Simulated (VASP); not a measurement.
CuO:

```
Cu O
1.0
     0.00000    2.32725    2.32725
     2.32725    0.00000    2.32725
     2.32725    2.32725    0.00000
Cu O
1 1
Direct
  0.00000 0.00000 0.00000
  0.25000 0.25000 0.25000
```

Measurements of this composition are mostly on another form, of space group No. 15.

```yaml
Program: VASP 6.6.1
Task: relaxation of cell and atoms
Functional: TPSS
Potentials_or_basis: VASP PAW PBE potentials, release 64 (Cu, O)
Cutoff: 600 eV
k_mesh: 10 × 10 × 10
Occupations: gaussian, width 0.05 eV
Spin: no spin polarisation
```

At the start: pressure -10.9 GPa; volume 12.60 Å³/atom.

Question: Where does the relaxation end?

Answer: Over 3 steps the energy falls by 41.3 meV/atom and the volume is 11.48 Å³/atom (-8.9 %); space group F-43m (No. 216, to 0.05 Å).

The path:
```tsv
step	energy change (eV)	largest force (eV/Å)	pressure (GPa)	volume (Å³)
1	0.0000	0.0000	-10.91	25.21
2	-0.0708	0.0000	5.21	22.21
3	-0.0826	0.0000	-0.04	22.97
```

Final structure:
```
Cu O
1.0
     0.00000    2.25610    2.25610
     2.25610    0.00000    2.25610
     2.25610    2.25610    0.00000
Cu O
1 1
Cartesian
  0.0000 0.0000 0.0000
  1.1281 1.1281 1.1281
```

Caveat: the PAW data sets were made with another functional, which shifts forces and pressure a little; an odd number of electrons without spin polarisation forces a metal; a magnetic or distorted state may lie lower; the run has no spin polarisation.

Timing: the TPSS cell relaxation behind this (2 atoms in its input) took 2.5 min of wall time on one MPI rank of Intel Xeon Platinum 8488C (Sapphire Rapids). Command: `mpirun -np 1 vasp_std > vasp.out`. The host was shared, so the time is rough.
